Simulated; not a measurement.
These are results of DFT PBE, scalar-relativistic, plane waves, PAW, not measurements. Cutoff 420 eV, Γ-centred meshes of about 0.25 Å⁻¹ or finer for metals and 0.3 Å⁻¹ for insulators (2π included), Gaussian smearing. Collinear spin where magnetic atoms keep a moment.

Relaxed structures of Zr₂Te₃Pd₂, with energies over the first row. Coordination counts Te atoms around Pd and Zr (those within 1.25 times the shortest such distance or 1.15 times the sum of covalent radii).

```tsv
#	form	sites	V (Å³/atom)	coordination	ΔE (meV/atom)	moments
1	P-3m1	Zr 2d; Te 2d, 1a; Pd 2d	23.6	Zr 6, Pd 4	0	no moments
2	P4/mmm	Zr 2e; Te 1d, 2f; Pd 2g	24.4	Zr 4, Pd 4	67	no moments
```

A further structure, relaxed alike (no moments):

```cif
data_structure
_symmetry_space_group_name_H-M 'I4/mmm'
_symmetry_Int_Tables_number 139
_cell_length_a 5.4292
_cell_length_b 5.4292
_cell_length_c 11.1114
_cell_angle_alpha 90.000
_cell_angle_beta 90.000
_cell_angle_gamma 90.000
_cell_volume 327.52
loop_
_atom_site_label
_atom_site_type_symbol
_atom_site_symmetry_multiplicity
_atom_site_Wyckoff_symbol
_atom_site_fract_x
_atom_site_fract_y
_atom_site_fract_z
_atom_site_occupancy
Zr1 Zr 4 e 0.00000 0.00000 0.13833 1
Te1 Te 2 b 0.50000 0.50000 0.00000 1
Te2 Te 4 d 0.00000 0.50000 0.25000 1
Pd1 Pd 4 c 0.00000 0.50000 0.00000 1
```

Problem. Place it among the others.

Solution. It is the highest, 121 meV/atom above row 1, with space group I4/mmm (No. 139) and 23.4 Å³/atom. Counting Te atoms around Pd and Zr, this cell has Zr 4, Pd 4 and row 1 has Zr 6, Pd 4. Zr has 4 Te at 2.98 Å, 1 Zr at 3.07 Å and 4 Pd at 3.12 Å; around Te on a site of symmetry 4/mmm lie 4 Pd at 2.71 Å; Te on a site of symmetry -4m2 has 2 Pd at 2.78 Å and 4 Zr at 2.98 Å; Pd has 4 Te at 2.71–2.78 Å and 4 Zr at 3.12 Å.

Spin–orbit coupling, which can matter for Te, is left out. Trial moments fell under 0.15 μB along the way in P-3m1, P4/mmm and I4/mmm; another start might hold them. Row 1 has imaginary phonons (to 57i cm⁻¹ on its k mesh, which matters in a metal), so it may be a saddle point. A kick in its own cell came back all the same. With atoms moved at random, row 2 ended within 5 meV/atom of its own energy, in a cell of lower symmetry. Other cells relaxed within their symmetry can be saddle points.

Wall time of the runs, where recorded: PBE single point (3 runs, 7 atoms), 32 to 63 s each on one thread; PBE cell relaxation (3 runs, 7 atoms), 1.8 to 14 min each on one thread; PBE phonon run, 25 min on 3 threads. They ran on Intel Xeon at 2.7 GHz. Launch command of the longest: `dft run input.yaml --threads 3 --pin off --max-ram 7680MiB --backend cpu --events-out ev --progress --plain --runs-dir out`. This isn't a like-for-like benchmark. The hosts were shared, so the times are rough. The program was a development build.
